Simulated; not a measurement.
# HfSnO4 (cubic fluorite sites, P4/mmm) by several functionals

All numbers come from an electronic-structure code. The calculation is non-magnetic, and the structure need not be a phase that has been made.

Structure: a 6-atom cell of HfSnO4 built on the cubic fluorite structure (relaxed group P4/mmm), at its r2SCAN minimum. Around Hf lie 8 O at 2.19 Å; around O lie 2 Sn at 2.19 Å and 2 Hf at 2.19 Å; around Sn lie 8 O at 2.19 Å.

Space group P4/mmm (No. 123). a = 3.583 Å, b = 3.583 Å, c = 5.069 Å, α = 90.00°, β = 90.00°, γ = 90.00°
```csv
atom,site,symmetry,x,y,z
Hf,1a,4/mmm,0.0000,0.0000,0.0000
O,4i,2mm.,0.0000,0.5000,0.7498
Sn,1d,4/mmm,0.5000,0.5000,0.5000
```

Relaxed lattice by functional, symmetry kept:
```
functional  k mesh  a (Å)  c (Å)  volume (Å³/atom)
       PBE   8×8×6  3.624  5.124             11.21
    r2SCAN   6×6×4  3.583  5.069             10.84
    PBEsol   6×6×4  3.584  5.069             10.85
```

Gaps on the r2SCAN cell, each the least over its mesh and the special points:
```csv
level,k mesh,gap (eV),kind,edges,least direct gap (eV)
PBE,8×8×6,0.89,indirect,M → Γ,0.98
PBE+SOC,8×8×6,0.90,indirect,M → Γ,0.99
r2SCAN,8×8×6,1.44,indirect,M → Γ,1.52
HSE06,4×4×4,2.32,indirect,A → Γ,2.43
PBE0,4×4×4,3.04,indirect,A → Γ,3.15
```
PBE, PBE+SOC: smearing of 0.02 eV; the others have fixed occupations.
Wave cutoffs: 420 eV, 500 eV (r2SCAN).

With HSE06 the valence top lies at A and the conduction bottom at Γ, 2.32 eV higher; the smallest vertical gap, at Γ, is 2.43 eV. Spin-orbit coupling changes the PBE gap by +0.01 eV, to 0.90 eV.

r2SCAN covers 39 % of the step from PBE to HSE06. Spin-orbit coupling moves the least or the direct gap by up to 0.01 eV, so it can be left out where a tenth of an eV counts. Among these functionals the gap stays indirect.

r2SCAN (ground state on 6×6×4): ε∞: 4.90 along x and y, 5.15 along z. Born charges, averaged over directions: Hf +5.53, O -2.55, Sn +4.67 e. The program notes that the ground state's band table doesn't vouch for all the bands that the response reads.

On the PBEsol cell (a = 3.584 Å, c = 5.069 Å), with PBEsol: One optical level at Γ is imaginary (360i cm⁻¹, printed negative), so this structure is unstable at this level. The program warns that the force constants, and all that is formed from them, aren't settled on this k mesh. ε∞: 5.53 along x and y, 5.99 along z. Born charges, averaged over directions: Hf +5.63, O -2.57, Sn +4.66 e. The program notes that the ground state's band table doesn't vouch for all the bands that the response reads.

Only the levels marked +SOC include spin-orbit coupling.

The meshes of the hybrids are coarse, so their gaps aren't converged to the digits shown.

Run times: 10 timed runs behind this took 5.1 to 74 s of wall time each (median 26 s), on 2 threads of AMD EPYC 7R13 (Zen 3), plus one NVIDIA H100 GPU for 5 of the runs. Among them: PBE band structure (6 atoms), 5.1 s on 2 threads; r2SCAN single point (6 atoms), 10 s on 2 threads; r2SCAN relaxation (6 atoms), 22 s on 2 threads; PBE relaxation (6 atoms), 29 s on 2 threads; PBEsol phonon run, 54 s on one NVIDIA H100 GPU, with 2 threads; PBE0 single point (6 atoms), 55 s on one NVIDIA H100 GPU, with 2 threads. The times give a sense of scale, and aren't a controlled comparison. The hosts were shared, so the times are rough. The program was a development build.
